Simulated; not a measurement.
**PdS2: a single-point run**

Wanted: a converged single-point run for PdS2, and a check of what comes out. The structure is shown as the input types it. The cell is built on a prototype (fluorite) and needn't be the phase found in nature.

Program: an electronic-structure code. Level of theory: density functional or hybrid calculation with the settings of its input, plane waves (as first typed). These are calculated values, not measurements.

### 1 The structure to begin with

It takes space group Fm-3m (No. 225, cubic). The conventional cell has a = 5.956 Å, b = 5.956 Å, c = 5.956 Å, α = 90.00°, β = 90.00°, γ = 90.00°. Pd (site symmetry m-3m) is surrounded by 8 S at 2.58 Å. Around S (site symmetry -43m) lie 4 Pd at 2.58 Å.

Structure file:

```
CELL_PARAMETERS angstrom
0.00000 2.97799 2.97799
2.97799 0.00000 2.97799
2.97799 2.97799 0.00000
ATOMIC_POSITIONS crystal
Pd 0.00000 0.00000 0.00000
S 0.25000 0.25000 0.25000
S 0.75000 0.75000 0.75000
```

### 2 Running it

File input.yaml:

```yaml
crystal:
  lattice:
    - [0.0, 2.9779925134, 2.9779925134]
    - [2.9779925134, 0.0, 2.9779925134]
    - [2.9779925134, 2.9779925134, 0.0]
  atoms:
    - { symbol: Pd, position: [0.0, 0.0, 0.0] }
    - { symbol: S, position: [0.25, 0.25, 0.25] }
    - { symbol: S, position: [0.75, 0.75, 0.75] }
kpoints:
  mp_grid: { grid: [6, 6, 6] }
hamiltonian:
  xc: r2scan
scf:
  occupations: { method: methfessel_paxton, width: 1.5 }
  n_extra_bands: 4
output:
  forces: true
  stress: true
  eigenvalues: true
```

Started as:

```console
> dft run input.yaml --threads 4 --pin off --max-ram 3686MiB --backend cpu --events-out ev --progress --plain --runs-dir out
```

Q: Will this input give a usable result? If not, why, and what should change?

The program finished normally. That alone doesn't make the input a sound one.

The suspect setting: scf.occupations.method is methfessel_paxton; scf.occupations.width is 1.5. A smearing this wide moves electrons out of filled levels into empty ones.

The test: set scf.occupations.method to fermi_dirac and scf.occupations.width to 0.02.

Of two timed runs behind this (inputs of 3 atoms), the shorter needed 2 s of wall time and the longer 2.1 s, on 4 threads of Arm Neoverse N1. For example: r2SCAN single point, 2.1 s. The hosts were shared with other jobs. The program was a development build.
